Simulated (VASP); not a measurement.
The system is CuPt.

```
CELL_PARAMETERS angstrom
2.77261 0.00000 0.00000
0.00000 2.77261 0.00000
0.00000 0.00000 7.19640
ATOMIC_POSITIONS crystal
Cu 0.00000 0.50000 0.38971
Cu 0.50000 0.00000 0.61029
Pt 0.00000 0.50000 0.85756
Pt 0.50000 0.00000 0.14244
```

The cell was built by a generator and needn't be a form met in nature.

| Quantity | Value |
| --- | --- |
| Program | VASP 6.6.1 |
| Task | relaxation of cell and atoms |
| Functional | vdW-DF-cx |
| Potentials or basis | VASP PAW PBE potentials, release 64 (Cu, Pt) |
| Cutoff | 600 eV |
| k mesh | 7 × 7 × 3 |
| Occupations | fermi-dirac, width 0.05 eV |
| Spin | no spin polarisation |

At the start: pressure -7.0 GPa; volume 13.83 Å³/atom.

**Question.** Where does the relaxation end?

**Answer.** Over 18 steps the energy falls by 12.0 meV/atom and the volume is 13.37 Å³/atom (-3.4 %); space group P4/nmm (No. 129, to 0.05 Å).

The path:
```
step  energy change (eV)  largest force (eV/Å)  pressure (GPa)  volume (Å³)
   1              0.0000                0.0065           -7.04        55.32
   2              0.0766                0.3099           14.39        50.59
   3             -0.0439                0.1115            0.00        53.47
   4             -0.0439                0.1137            0.13        53.43
   5             -0.0466                0.0492            0.17        53.42
   6             -0.0476                0.0205            0.12        53.40
   7             -0.0476                0.0229            0.10        53.40
   8             -0.0478                0.0216           -0.12        53.47
   9             -0.0478                0.0216           -0.34        53.52
  10             -0.0478                0.0216           -0.21        53.50
  11             -0.0479                0.0150           -0.11        53.48
  12             -0.0479                0.0093           -0.01        53.46
  13             -0.0479                0.0160            0.20        53.42
  14             -0.0479                0.0060            0.04        53.45
  15             -0.0479                0.0089            0.04        53.45
  16             -0.0479                0.0027            0.11        53.45
  17             -0.0479                0.0087           -0.08        53.48
  18             -0.0479                0.0017            0.03        53.46
```

Final structure:
```cif
data_structure
_symmetry_space_group_name_H-M 'P 1'
_symmetry_Int_Tables_number 1
_cell_length_a 2.7226
_cell_length_b 2.7226
_cell_length_c 7.2125
_cell_angle_alpha 90.000
_cell_angle_beta 90.000
_cell_angle_gamma 90.000
_cell_volume 53.46
loop_
_atom_site_label
_atom_site_type_symbol
_atom_site_fract_x
_atom_site_fract_y
_atom_site_fract_z
_atom_site_occupancy
Cu1 Cu 0.00000 0.50000 0.39059 1
Cu2 Cu 0.50000 0.00000 0.60941 1
Pt1 Pt 0.00000 0.50000 0.85726 1
Pt2 Pt 0.50000 0.00000 0.14274 1
```

Caveat: the PAW data sets were made with another functional, which shifts forces and pressure a little.

The vdW-DF-cx cell relaxation behind this (4 atoms in its input) took 11 min on one MPI rank of AMD EPYC 9R45 (Zen 5). The command was `mpirun -np 1 vasp_std > vasp.out`. The host was shared with other jobs.
